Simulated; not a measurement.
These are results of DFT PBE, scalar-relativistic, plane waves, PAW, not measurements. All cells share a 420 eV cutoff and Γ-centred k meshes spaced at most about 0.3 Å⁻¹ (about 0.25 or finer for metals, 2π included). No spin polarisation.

These are static total energies at zero pressure.

Compare these two cells of Zr2OF2, each relaxed at this level.

1.

Space group P-3m1 (No. 164). a = 3.088 Å, b = 3.088 Å, c = 9.278 Å, α = 90.00°, β = 90.00°, γ = 120.00°
```tsv
atom	site	symmetry	x	y	z
Zr	2d	3m.	0.3333	0.6667	0.1617
O	1a	-3m.	0.0000	0.0000	0.0000
F	2c	3m.	0.0000	0.0000	0.6880
```

2.

Space group Pm (No. 6). a = 3.951 Å, b = 3.328 Å, c = 5.592 Å, α = 90.00°, β = 102.07°, γ = 90.00°
```csv
atom,site,symmetry,x,y,z
Zr,1a,m,0.7866,0.0000,0.1763
Zr,1b,m,0.1064,0.5000,0.8012
O,1a,m,0.2578,0.0000,0.0483
F,1a,m,0.1705,0.0000,0.5445
F,1b,m,0.6861,0.5000,0.4387
```

Task: Which would you expect to be lower, and how large is the difference?

Result: Cell 2 is lower, by 101 meV/atom. Cell 1 has space group P-3m1 (No. 164), 15.3 Å³/atom and a gap of 0.66 eV on its mesh; cell 2 has space group Pm (No. 6), 14.4 Å³/atom and no gap. Counting F or O atoms around Zr (for each partner element, those within 1.25 times its shortest distance or 1.15 times the sum of covalent radii, where it is the nearest in units of that sum or under 1.3), cell 1 has Zr 6 and cell 2 has Zr 5. In cell 1, around Zr lie 3 F at 2.26 Å, 3 O at 2.33 Å and 6 Zr at 3.09 Å; O is surrounded by 6 Zr at 2.33 Å; F is surrounded by 3 Zr at 2.26 Å. In cell 2, around Zr on its first site lie 2 O at 2.06–2.13 Å, 3 F at 2.29–2.31 Å and 4 Zr at 3.14–3.33 Å; O has 4 Zr at 2.06–2.17 Å and 4 F at 2.77–2.98 Å; around F on its first site lie 3 Zr at 2.25–2.29 Å, 2 F at 2.51 Å, 2 O at 2.77–2.87 Å and 2 F at 2.79 Å; 2 more sites not described. Both come from invented guesses. The lowest form computed isn't among them: it has space group P3m1 (No. 156), 15.8 Å³/atom and lies 18 meV/atom below the best shown.

Weakly bound directions are ill-defined at this level, which has no dispersion term (P-3m1), and this can change margins and order among such cells. Kohn–Sham gaps at this level usually fall short of measured ones. Cells relaxed within their symmetry can be saddle points. Some structure types and database cells were kept out of the candidates from the start, so a known form may be missing.
